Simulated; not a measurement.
Relaxed sheet of GaP (a trial structure of the honeycomb type):

```xyz
2
Lattice="3.8813 0.0000 0.0000 -1.9406 3.3613 0.0000 0.0000 0.0000 28.0000" Properties=species:S:1:pos:R:3 pbc="T T F"
Ga    0.0000    2.2408   14.1976
P     1.9406    1.1204   13.8024
```

Level of theory: DFT PBE+D3(BJ), scalar-relativistic, plane waves, PAW. Cutoff 420 eV; k points 12×12×1 on the computed 2-atom cell (Γ-centred); Gaussian smearing, width 0.02 eV; no spin polarisation. The sheet is isolated along c (Coulomb cut-off).

Atoms relax at each strain; stress is positive in compression. Unstrained: gap 1.76 eV, thickness 0.395 Å.

Q: How does it respond to biaxial strain of -4, -2, +2, +4, +7 %?

A:
| strain (%) | ΔE (meV/cell) | σxx (N/m) | σyy (N/m) | gap | thickness (Å) |
| --- | --- | --- | --- | --- | --- |
| -4 | 115.5 | 3.75 | 3.75 | 1.92 eV | 0.561 |
| -2 | 28.4 | 1.80 | 1.80 | 2.10 eV | 0.475 |
| +2 | 27.1 | -1.61 | -1.61 | 1.19 eV | 0.336 |
| +4 | 104.0 | -2.94 | -2.94 | 0.66 eV | 0.282 |
| +7 | 296.7 | -4.36 | -4.36 | 20 meV | 0.265 |

Gaps are read on the k points sampled, so a band crossing between them can be missed.

Wall time of the runs with 2 atoms in the input, where recorded: PBE+D3(BJ) relaxation (5 runs), 50 to 62 s each; PBE+D3(BJ) cell relaxation, 73 s. They ran on one thread of Arm Neoverse V1. Each time covers all that its run computed. The hosts were shared, and the program was a development build.
